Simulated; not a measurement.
Two states of NiF₂

```yaml
crystal:
  lattice:
    - [4.74177, 0.00000, 0.00000]
    - [0.00000, 4.74177, 0.00000]
    - [0.00000, 0.00000, 3.11701]
  atoms:
    - { symbol: Ni, position: [0.00000, 0.00000, 0.00000] }
    - { symbol: Ni, position: [0.50000, 0.50000, 0.50000] }
    - { symbol: F, position: [0.30400, 0.30400, 0.00000] }
    - { symbol: F, position: [0.69600, 0.69600, 0.00000] }
    - { symbol: F, position: [0.80400, 0.19600, 0.50000] }
    - { symbol: F, position: [0.19600, 0.80400, 0.50000] }
```

Single point with r2SCAN. Cutoff 500 eV, PAW datasets, 5×5×8 Γ-centred k mesh, fermi-dirac filling (width 0.1 eV).

State A: Ni1 up, Ni2 down (collinear spin). State B: Ni1 up, Ni2 up (collinear spin).

Task: Compare the two self-consistent states.

Result: State A is lower by 9.2 meV an atom at zero smearing.

```json
{"state": "A", "free energy (meV/atom)": "0.0", "largest moment in a small sphere (μB)": "1.72", "net moment (μB/cell)": "0.00", "gap on mesh (eV)": "3.03", "pressure (GPa)": "-6.5", "largest force (eV/Å)": "0.03"}
{"state": "B", "free energy (meV/atom)": "9.2", "largest moment in a small sphere (μB)": "1.75", "net moment (μB/cell)": "4.00", "gap on mesh (eV)": "2.50", "pressure (GPa)": "-6.1", "largest force (eV/Å)": "0.05"}
```

Origin: a known structure type with other elements, at an estimated volume, so it need not be a known compound. Caveats: gaps of Fe, Co and Ni magnets come out low on these datasets; an odd or shifted mesh can miss the band edges, so this level's true gap may be smaller.

Time and hardware: of two timed runs behind this (inputs of 6 atoms), the shorter needed 84 s of wall time and the longer 2 min, on one thread (processor not recorded). The program was a development build.
